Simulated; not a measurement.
# How the conductance of Os/LiF/Pt changes with thickness, part 2 of 6

Aim: the conductance of Os/LiF/Pt junctions as the barrier thickens. The lower electrode is Os hcp(0001), the upper one Pt fcc(111); the barrier is LiF rock salt(111) (F and F faces). In the first transport cell, after relaxation, the nearest pair of electrode and barrier is Os–F at 2.07 Å, along the normal, at the lower face and Pt–F at 2.15 Å, along the normal, at the upper one. All share a net of side 2.75 Å, which strains the lower electrode by +0.0 %, the upper one by -2.0 % and the barrier by -4.5 %, against typed lattice constants near PBE's. The first steps treat the bulk electrodes alone.

PBE DFT, plane waves, PAW files (the session's first sound run).

So far. Step 2 (Layer spacing of the electrode, 2 atoms, electrode Os …): Little changed from the start: no atom moved by 0.005 Å and no cell edge by 0.1 %.

## (4) Relaxing the interfaces

System of this step: Os/LiF/Pt. The cell holds 17 atoms: 4 Os, 5 F, 4 Li and 4 Pt. Its edges and angles: a = 2.750 Å, b = 2.750 Å, c = 43.231 Å, α = 90.0°, β = 90.0°, γ = 120.0°. Vacuum lies along c.

Tunnelling depends exponentially on distance, so the interfaces are relaxed first. A short slab in vacuum serves: only the barrier and the layers next to it are taken over, and later cells can add or drop layers in the barrier's middle. The dipole correction removes the field that unlike faces would set up across the vacuum.

The input, input.yaml:

```yaml
crystal:
  lattice:
    - [2.75, 0.0, 0.0]
    - [-1.375, 2.3815698604, 0.0]
    - [0.0, 0.0, 43.2310655224]
  atoms:
    - { symbol: Os, position: [0.33333333, 0.66666667, 0.1850521125] }
    - { symbol: Os, position: [0.0, 0.0, 0.2353631556] }
    - { symbol: Os, position: [0.33333333, 0.66666667, 0.2856741987] }
    - { symbol: Os, position: [0.0, 0.0, 0.3359852417] }
    - { symbol: F, position: [0.0, 0.0, 0.3836361607] }
    - { symbol: Li, position: [0.33333333, 0.66666667, 0.4116591873] }
    - { symbol: F, position: [0.66666667, 0.33333333, 0.4396822138] }
    - { symbol: Li, position: [0.0, 0.0, 0.4677052404] }
    - { symbol: F, position: [0.33333333, 0.66666667, 0.4957282669] }
    - { symbol: Li, position: [0.66666667, 0.33333333, 0.5237512935] }
    - { symbol: F, position: [0.0, 0.0, 0.55177432] }
    - { symbol: Li, position: [0.33333333, 0.66666667, 0.5797973466] }
    - { symbol: F, position: [0.66666667, 0.33333333, 0.6078203731] }
    - { symbol: Pt, position: [0.66666667, 0.33333333, 0.653620771] }
    - { symbol: Pt, position: [0.0, 0.0, 0.7073964765] }
    - { symbol: Pt, position: [0.33333333, 0.66666667, 0.761172182] }
    - { symbol: Pt, position: [0.66666667, 0.33333333, 0.8149478875] }
kpoints:
  mp_grid: { grid: [12, 12, 1] }
scf:
  occupations: { method: fermi_dirac, width: 0.1 }
  max_iter: 150
hamiltonian:
  xc: pbe
efield:
  axis: 3
  dipole_correction: true
relax:
  f_tol: 0.04
  max_steps: 60
output:
  forces: true
```

Run with:

```
$ dft run input.yaml --threads 4 --pin off --max-ram 10240MiB --backend cpu --events-out ev --progress --plain --runs-dir out
```

Numbers of over 12 decimals in the logs are rounded to 6 here.

Log:

```text
[...]
Crystal: 17 atoms, lattice volume = 283.134 Å³
Basis set: ecut = 420 eV, 5527 PW (Γ), exchange–correlation on 40×40×600 points (8 copies of the dense FFT grid, shifted against one another)
Bands: 110, of which v1, the nominal top of the filled ones, is band 92 counted from 1 (91 counted from 0)
Symmetry: 6 space group operations
[...]
k-points: 19 of 144 (time reversal used)
[...]
SCF iter   1: F=—  HF=-100500.993043 eV  |F-HF|=—  |Δ(HF+E_count)|=         —  Δρ=3.70e-2  dr2=4.21e2  ethr=1.77e-3  p=0.059 e·Å  D=3.78e-2 V/Å  ΔV_dip=-1.64 eV  dr2_dipole=6.26e2  V_vac-E_F(+/−)=4.49/6.15 eV  ⟨swp⟩=6.9  Hψ=8206  notcnv=0  defer=50
efield: sawtooth ramp at fractional position 0.9500 (placed from the atoms, in the widest stretch of the axis that holds none; the zero of the levels goes with the place), width 0.1000; the density the first Hamiltonian is built on has a dipole p = 0.059 e·Å; the dipole correction subtracts the counter field D = 3.78e-2 V/Å, which shifts the + side's vacuum level by -1.64 eV against the − side's; the planar-averaged density in the ramp window peaks in size at 2.4e-4 e/Å³
[...]
SCF iter   2: F=—  HF=-100500.161933 eV  |F-HF|=—  |Δ(HF+E_count)|=   8.31e-1  Δρ=3.69e-2  dr2=1.62e2  ethr=1.77e-3  p=-0.035 e·Å  D=-2.26e-2 V/Å  ΔV_dip=0.98 eV  dr2_dipole=2.28e2  V_vac-E_F(+/−)=6.17/5.19 eV  ⟨swp⟩=2.4  Hψ=2625  notcnv=0  defer=88
[...]
SCF iter   9: F=-100499.615174 eV  HF=-100499.615216 eV  |F-HF|=4.20e-5  |Δ(HF+E_count)|=   8.35e-7  Δρ=3.02e-5  dr2=2.21e-5  ethr=2.19e-8  p=-0.017 e·Å  D=-1.07e-2 V/Å  ΔV_dip=0.46 eV  dr2_dipole=2.11e-5  V_vac-E_F(+/−)=5.77/5.31 eV  ⟨swp⟩=4.3  Hψ=6634  notcnv=0
SCF 1 converged in 9 iterations: F = -100499.615174 eV  dr2 = 2.21e-5
[...]
relax step   1: F+E_penalty+E_count = -100499.61517369 eV  Δ(F+E_penalty+E_count) = +0.000e0 eV  max|allowed force component| = 2.609e0 eV/Å  Δτ_max = 0.0000 Å  (9 SCF iters, dr2 threshold 4.00e-5 eV, accepted)
[...]
SCF iter   1: F=—  HF=-100499.885859 eV  |F-HF|=—  |Δ(HF+E_count)|=         —  Δρ=1.35e-2  dr2=4.70e0  ethr=2.56e-3  p=-0.017 e·Å  D=-1.07e-2 V/Å  ΔV_dip=0.46 eV  dr2_dipole=3.86e0  V_vac-E_F(+/−)=5.81/5.34 eV  ⟨swp⟩=1.0  Hψ=7477  notcnv=0  defer=51
efield: sawtooth ramp at fractional position 0.9500 (handed on by an earlier solve), width 0.1000; the density the first Hamiltonian is built on has a dipole p = -0.017 e·Å; the dipole correction subtracts the counter field D = -1.07e-2 V/Å, which shifts the + side's vacuum level by +0.46 eV against the − side's; the planar-averaged density in the ramp window peaks in size at 1.6e-5 e/Å³
[...]
SCF iter   2: F=—  HF=-100499.852073 eV  |F-HF|=—  |Δ(HF+E_count)|=   3.38e-2  Δρ=7.48e-3  dr2=4.54e-1  ethr=2.56e-3  p=-0.024 e·Å  D=-1.53e-2 V/Å  ΔV_dip=0.66 eV  dr2_dipole=9.40e-2  V_vac-E_F(+/−)=5.72/5.06 eV  ⟨swp⟩=2.4  Hψ=3886  notcnv=0  defer=61
[...]
SCF iter   7: F=-100499.763700 eV  HF=-100499.763736 eV  |F-HF|=3.55e-5  |Δ(HF+E_count)|=   1.62e-5  Δρ=5.13e-5  dr2=4.05e-5  ethr=5.46e-8  p=-0.022 e·Å  D=-1.38e-2 V/Å  ΔV_dip=0.60 eV  dr2_dipole=1.51e-6  V_vac-E_F(+/−)=5.81/5.21 eV  ⟨swp⟩=3.2  Hψ=7975  notcnv=0
SCF 2 converged in 7 iterations: F = -100499.763700 eV  dr2 = 4.05e-5
[...]
relax step   2: F+E_penalty+E_count = -100499.76370002 eV  Δ(F+E_penalty+E_count) = -1.485e-1 eV  max|allowed force component| = 1.663e0 eV/Å  Δτ_max = 0.1996 Å  (7 SCF iters, dr2 threshold 1.00e-4 eV, accepted)
[...]
SCF iter   6: F=-100499.888416 eV  HF=-100499.888465 eV  |F-HF|=4.92e-5  |Δ(HF+E_count)|=   3.89e-6  Δρ=8.19e-5  dr2=4.90e-5  ethr=5.46e-8  p=-0.019 e·Å  D=-1.23e-2 V/Å  ΔV_dip=0.53 eV  dr2_dipole=8.06e-6  V_vac-E_F(+/−)=5.79/5.25 eV  ⟨swp⟩=3.1  Hψ=7844  notcnv=0
SCF 3 converged in 6 iterations: F = -100499.888416 eV  dr2 = 4.90e-5
relax step   3: F+E_penalty+E_count = -100499.88841629 eV  Δ(F+E_penalty+E_count) = -1.247e-1 eV  max|allowed force component| = 3.849e-1 eV/Å  Δτ_max = 0.0733 Å  (6 SCF iters, dr2 threshold 1.00e-4 eV, accepted)
[...]
relax step   4: F+E_penalty+E_count = -100499.90701076 eV  Δ(F+E_penalty+E_count) = -1.859e-2 eV  max|allowed force component| = 2.296e-1 eV/Å  Δτ_max = 0.0326 Å  (7 SCF iters, dr2 threshold 9.26e-6 eV, accepted)
[...]
relax step   5: F+E_penalty+E_count = -100499.91439919 eV  Δ(F+E_penalty+E_count) = -7.388e-3 eV  max|allowed force component| = 4.807e-2 eV/Å  Δτ_max = 0.0432 Å  (8 SCF iters, dr2 threshold 3.30e-6 eV, accepted)
SCF iter   1: F=—  HF=-100499.915336 eV  |F-HF|=—  |Δ(HF+E_count)|=         —  Δρ=9.63e-4  dr2=1.69e-3  ethr=3.04e-5  p=-0.019 e·Å  D=-1.19e-2 V/Å  ΔV_dip=0.51 eV  dr2_dipole=2.39e-4  V_vac-E_F(+/−)=5.79/5.27 eV  ⟨swp⟩=2.0  Hψ=3691  notcnv=0  defer=88
[...]
SCF iter   7: F=-100499.914948 eV  HF=-100499.914948 eV  |F-HF|=4.54e-8  |Δ(HF+E_count)|=   3.27e-8  Δρ=2.77e-6  dr2=8.64e-8  ethr=5.46e-11  p=-0.019 e·Å  D=-1.19e-2 V/Å  ΔV_dip=0.52 eV  dr2_dipole=6.59e-10  V_vac-E_F(+/−)=5.79/5.27 eV  ⟨swp⟩=5.1  Hψ=7394  notcnv=0
SCF 6 converged in 7 iterations: F = -100499.914948 eV  dr2 = 8.64e-8
relax step   6: F+E_penalty+E_count = -100499.91494774 eV  Δ(F+E_penalty+E_count) = -5.485e-4 eV  max|allowed force component| = 1.957e-2 eV/Å  Δτ_max = 0.0076 Å  (7 SCF iters, accepted)
SCF converged after 7 iterations
Free energy (F): -100499.914948 eV
[...]
Internal energy: -100499.582980 eV  (E = F + TS)
E sigma→0 (E₀):  -100499.748964 eV
Entropy (-TS):   -0.331968 eV (-19.528 meV/atom)
Fermi energy:    9.407857 eV
Dipole field:    D = -0.011891 V/Å  (p = -0.018605 e·Å, saw-weighted, corrected)
Work function:   Φ+ = 5.7842 eV   Φ− = 5.2701 eV
Levels:          The Fermi level and band energies are counted from a zero that moves with the ramp; work functions are not
[...]
--- Forces (eV/Å), atoms counted from 1 ---
  atom   1  Os     0.00000000     0.00000000     0.00987607
  atom   2  Os    -0.00000000     0.00000000    -0.01375360
  atom   3  Os     0.00000000    -0.00000000     0.01957604
  atom   4  Os     0.00000000     0.00000000    -0.01664521
  atom   5  F      0.00000000     0.00000000    -0.01467588
  atom   6  Li     0.00000000     0.00000000     0.01683166
  atom   7  F      0.00000000    -0.00000000    -0.00864065
  atom   8  Li     0.00000000    -0.00000000     0.00260027
  atom   9  F      0.00000000    -0.00000000    -0.00439312
  atom  10  Li    -0.00000000    -0.00000000    -0.00471327
  atom  11  F     -0.00000000    -0.00000000     0.01075000
  atom  12  Li     0.00000000    -0.00000000     0.00188936
  atom  13  F      0.00000000    -0.00000000     0.00173484
  atom  14  Pt     0.00000000     0.00000000    -0.00365351
  atom  15  Pt    -0.00000000     0.00000000     0.00151012
  atom  16  Pt     0.00000000    -0.00000000    -0.00077344
  atom  17  Pt     0.00000000    -0.00000000     0.00249848
  max |Σ_I F_I| component: 1.82e-5 eV/Å
--- Relaxed structure (6 steps of the walk, 6 accepted, 0 SCFs on fresh bases) ---
  F+E_penalty+E_count = -100499.91494774 eV   max|allowed force component| = 1.957e-2 eV/Å
  atoms:
    - { symbol: Os, position: [0.333333, 0.666667, 0.189563] }
    - { symbol: Os, position: [3.702278916862707e-17, 2.6827188085112115e-17, 0.238611] }
    - { symbol: Os, position: [0.333333, 0.666667, 0.289048] }
    - { symbol: Os, position: [3.2914068857861613e-17, 2.6827188085112078e-17, 0.337195] }
    - { symbol: F, position: [3.340726240262635e-17, 2.6827188085112103e-17, 0.385090] }
    - { symbol: Li, position: [0.333333, 0.666667, 0.412337] }
    - { symbol: F, position: [0.666667, 0.333333, 0.438775] }
    - { symbol: Li, position: [3.058103212280154e-17, 2.6827188085112666e-17, 0.467757] }
    - { symbol: F, position: [0.333333, 0.666667, 0.493976] }
    - { symbol: Li, position: [0.666667, 0.333333, 0.522957] }
    - { symbol: F, position: [2.5152214243515223e-17, 2.682718808511307e-17, 0.549132] }
    - { symbol: Li, position: [0.333333, 0.666667, 0.578367] }
    - { symbol: F, position: [0.666667, 0.333333, 0.602867] }
    - { symbol: Pt, position: [0.666667, 0.333333, 0.652602] }
    - { symbol: Pt, position: [2.8752147398011644e-17, 2.6827188085112213e-17, 0.706541] }
    - { symbol: Pt, position: [0.333333, 0.666667, 0.760616] }
    - { symbol: Pt, position: [0.666667, 0.333333, 0.815333] }
```

Run time: 80 s. Hardware: 4 threads of Arm Neoverse V1, shared host; peak memory 1.2 GiB; 5.3 min of CPU time.

This run has no spin polarisation although its electron count is odd.

Step by step:

| step | energy less that of the first step (eV) | largest force component (eV/Å) |
| --- | --- | --- |
| 1 | 0.0000 | 2.6095 |
| 2 | -0.1485 | 1.6629 |
| 3 | -0.2732 | 0.3849 |
| 4 | -0.2918 | 0.2296 |
| 5 | -0.2992 | 0.0481 |
| 6 | -0.2998 | 0.0196 |

Forces are held to the 6 operations that the run works with; a distortion that breaks them can't arise in this run.

The atoms that moved most (Å):

| atom | dx | dy | dz | length |
| --- | --- | --- | --- | --- |
| F13 | 0.000 | 0.000 | -0.214 | 0.214 |
| Os1 | 0.000 | 0.000 | 0.195 | 0.195 |
| Os3 | 0.000 | 0.000 | 0.146 | 0.146 |
| Os2 | 0.000 | 0.000 | 0.140 | 0.140 |
| F11 | 0.000 | 0.000 | -0.114 | 0.114 |
| F9 | 0.000 | 0.000 | -0.076 | 0.076 |
| F5 | 0.000 | 0.000 | 0.063 | 0.063 |
| Li12 | 0.000 | 0.000 | -0.062 | 0.062 |

Numbers from this step:

| Item | Value |
| --- | --- |
| free energy | -100499.9149 eV |
| Fermi energy | 9.408 eV |
| work function, upper face | 5.784 eV |
| work function, lower face | 5.270 eV |
| dipole moment | -0.01861 e·Å |
| dipole field | -0.01189 V/Å |

The largest force component on a free atom ends at 0.020 eV/Å. The work functions of the outer faces are 5.27 and 5.78 eV.

(Continued in part 3 of 6.)

[Logs are printed without paths, hosts, clocks, repeated set-up lines and the standing remarks that a program may print on its own settings, such as how far it seeks lower states.]

[Hosts, paths, dates, database ids (printed as entryN), source tags and the programs' standing remarks are cut or masked in the printed files.]
